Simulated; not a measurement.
Input file of a DFT run on LaF3 with the program:

```yaml
crystal:
  lattice:
    - [4.1590568572, -0.0207952842, 0.0]
    - [-2.0975376732, 3.6122465362, 0.0]
    - [0.0, 0.0, 7.3409885063]
  atoms:
    - { symbol: La, position: [0.3333333333, 0.6666666667, 0.25] }
    - { symbol: La, position: [0.6666666667, 0.3333333333, 0.75] }
    - { symbol: F, position: [0.0, 0.0, 0.25] }
    - { symbol: F, position: [0.0, 0.0, 0.75] }
    - { symbol: F, position: [0.3333333333, 0.6666666667, 0.9199745562] }
    - { symbol: F, position: [0.6666666667, 0.3333333333, 0.4199745562] }
    - { symbol: F, position: [0.6666666667, 0.3333333333, 0.0800254438] }
    - { symbol: F, position: [0.3333333333, 0.6666666667, 0.5800254438] }
basis:
  ecutwfc: 500
  ecutrho_ratio: 4
kpoints:
  mp_grid: { grid: [6, 6, 4] }
hamiltonian:
  xc: r2scan
scf:
  occupations: { method: gaussian, width: 0.05 }
output:
  forces: true
  stress: true
  eigenvalues: true
```

Launched as:
```sh
dft run input.yaml --threads 4 --pin off --max-ram 8192MiB --backend cpu --events-out ev --progress --plain --runs-dir out
```

The start was a prototype's sites filled with these elements; the Crystallography Open Database holds the compound in this structure.

Question: About how long does the run take on 4 threads of Intel(R) Xeon(R) 6975P-C (Granite Rapids), on a shared host, and how much memory does it need?

Answer: About 7.6 s, with a peak of 0.83 GiB.

What the program printed, in part:

```
Pseudopotentials: kind: paw
Pseudopotential: La, paw, valence charge 11, recommended cutoff 500 eV (meta_gga), La.paw
Pseudopotential: F, paw, valence charge 7, recommended cutoff 500 eV (meta_gga), F.paw
Crystal: 8 atoms, lattice volume = 109.967 Å³
Basis set: ecut = 500 eV, 2813 PW (Γ), exchange–correlation on 128×128×216 points (64 copies of the dense FFT grid, shifted against one another)
Bands: 40, of which v1, the nominal top of the filled ones, is band 32 counted from 1 (31 counted from 0)
Symmetry: 4 space group operations
Space group: P21/m (ITA 11), of the structure as read, at distance tolerance 4.8e-5 Å
k-points: 60 of 144
Initial density: superposition of atomic densities (neutral atoms: chi_scale 0, normalization atom), corrected by the library's trained network
Initial wavefunctions: pseudopotential atomic-orbital guess
Functional: x = r2scan, c = r2scan; τ floored in thin density (d = 2e-4 eV/Å³)
```

```
SCF iter   1: F=—  HF=-17406.296566 eV  |F-HF|=—  |Δ(HF+E_count)|=         —  Δρ=1.34e-2  dr2=2.24e-1  dr2_τ=2.17e-1
SCF iter   2: F=—  HF=-17406.405116 eV  |F-HF|=—  |Δ(HF+E_count)|=   1.09e-1  Δρ=5.46e-3  dr2=2.36e-2  dr2_τ=3.98e-3
SCF iter   3: F=—  HF=-17406.399037 eV  |F-HF|=—  |Δ(HF+E_count)|=   6.08e-3  Δρ=2.01e-3  dr2=4.09e-3  dr2_τ=3.93e-4
SCF iter   4: F=—  HF=-17406.397888 eV  |F-HF|=—  |Δ(HF+E_count)|=   1.15e-3  Δρ=4.48e-4  dr2=1.50e-4  dr2_τ=1.52e-5
SCF iter   5: F=—  HF=-17406.397926 eV  |F-HF|=—  |Δ(HF+E_count)|=   3.76e-5  Δρ=1.95e-4  dr2=2.68e-5  dr2_τ=2.47e-6
SCF iter   6: F=—  HF=-17406.397922 eV  |F-HF|=—  |Δ(HF+E_count)|=   3.30e-6  Δρ=5.77e-5  dr2=3.17e-6  dr2_τ=2.43e-7
SCF iter   7: F=—  HF=-17406.397923 eV  |F-HF|=—  |Δ(HF+E_count)|=   6.04e-7  Δρ=1.61e-5  dr2=3.33e-7  dr2_τ=1.41e-8
SCF iter   8: F=-17406.397923 eV  HF=-17406.397923 eV  |F-HF|=1.55e-9  |Δ(HF+E_count)|=   1.90e-8  Δρ=3.28e-6  dr2=1.29e-8  dr2_τ=8.45e-10
```

```
SCF 1 converged in 8 iterations: F = -17406.397923 eV  dr2 = 1.29e-8
SCF converged after 8 iterations
Free energy (F): -17406.397923 eV
E sigma→0 (E₀):  -17406.397923 eV
Fermi energy:    9.101362 eV
--- Per-component energies (eV) ---
  E_band       = -219.311237
  E_kinetic    = 1633.605733
  E_local      = -3787.293056  (includes V_loc(G=0)·N_el)
  E_nonlocal   = 624.886404
  E_hartree    = 1403.925215
  E_xc         = -743.516360
  E_vxc        = -1022.031803  (∫ρ·V_xc dr)
  E_paw        = -12093.910835  (= ΣΔE_a)
  E_vpaw       = -543.272699  (= ΣTr[D̂ρ^β])
  E_aug_tail   = 0.006302  (compensation charges beyond the density's cutoff)
  E_vtau       = 66.940239  (kinetic-family band-sum trace: ∫τ·v_τ [+ j·A + Jᵃ·Aᵃ] dr)
  E_ewald      = -4444.050001
  E_core_change = -0.051324  (= ΣΔE_core)
  E_smearing   =  0.000000  (= −TS)
--- Forces (eV/Å), atoms counted from 1 ---
  atom   1  La    -0.06188424    -0.00044122     0.00000000
  atom   2  La     0.06188424     0.00044122     0.00000000
  atom   3  F      0.01693253     0.00089665     0.00000000
  atom   4  F     -0.01693253    -0.00089665     0.00000000
  atom   5  F      0.00082386     0.00036902    -0.00100991
  atom   6  F     -0.00082386    -0.00036902    -0.00100991
  atom   7  F     -0.00082386    -0.00036902     0.00100991
  atom   8  F      0.00082386     0.00036902     0.00100991
--- Stress (GPa, compression-positive) ---
        0.020192       0.575009       0.000000
        0.575009       0.010606       0.000000
        0.000000       0.000000       0.006445
  P = ⅓ Tr σ = 0.0124 GPa (0.124 kbar)
```

In short (r²SCAN): pressure 0.0 GPa, gap on the mesh 6.76 eV, largest force component 0.062 eV/Å.

Total energies depend on the potentials used, so only differences within one code and one set of settings carry meaning.

Semilocal functionals underestimate band gaps, commonly by a third or more. Scalar-relativistic only: spin–orbit splittings of the heavy atoms' levels are missing.
